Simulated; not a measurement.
## Calculated 23Na NMR of the central transition for Na2SO4

Cell: an entry of the Crystallography Open Database (COD), ions relaxed with PBE at fixed cell.

Space group Fddd:1 (No. 70); a = 5.8500, b = 9.7500, c = 12.2900 Å.

```
site  Wyckoff  site symmetry       x       y       z
  Na      16f            .2.  0.5000  0.6842  0.5000
   S       8a            222  0.0000  0.0000  0.0000
   O      32h              1  0.8524  0.9094  0.9313
```

One atom of each set is listed; the run and its k-mesh use a cell of 14 atoms with edges of 7.84, 6.81, 5.69 Å.

Level of theory: DFT, r2SCAN, plane waves and PAW (field gradients read without the response of the frozen cores, which leaves them typically 4 to 6 % off), scalar-relativistic, 500 eV cutoff, Γ-centred 5×5×5 k-points, Fermi–Dirac smearing 0.02 eV.

23Na has I = 3/2 and Q = 104.0 mb (Pyykkö 2018); at 9.4 T its Larmor frequency is ν₀ = 105.9 MHz. Only the quadrupole interaction is simulated: positions count from each site's isotropic chemical shift, and J coupling is left out, as are shift anisotropy and dipolar coupling, which fast spinning averages.

**Question.** Simulate the second-order pattern (fast magic-angle spinning, Gaussian broadening 0.2 kHz) of site Na (6 O at 2.32–2.51 Å).

**Answer.** The calculation gives C_Q = -2.94 MHz and η = 0.65, so ν_Q = 1.47 MHz and the centre of gravity lies at -22.0 ppm (-2.33 kHz).

(offset (kHz), height): (-5.758, 0), (-5.565, 1), (-5.371, 7), (-5.178, 8), (-4.984, 9), (-4.791, 10), (-4.597, 19), (-4.404, 24), (-4.211, 25), (-4.017, 27), (-3.824, 29), (-3.630, 31), (-3.437, 34), (-3.243, 40), (-3.050, 68), (-2.856, 100), (-2.663, 79), (-2.470, 72), (-2.276, 74), (-2.083, 86), (-1.889, 84), (-1.696, 65), (-1.502, 56), (-1.309, 50), (-1.116, 46), (-0.922, 42), (-0.729, 39), (-0.535, 37), (-0.342, 35), (-0.148, 24), (0.045, 3), (0.238, 0)

The largest force is 0.7 eV/Å, so the atoms aren't at the calculated equilibrium and relaxing them would move these values.

Hardware: 1 thread of AMD EPYC 9R45 (Zen 5) (x86_64; 16 cores open to the job, memory cap 3.0 GiB, no GPU), a shared host with a load of 0.2 a core. Wall time 17 s, CPU time 17 s, peak memory 1.2 GiB.
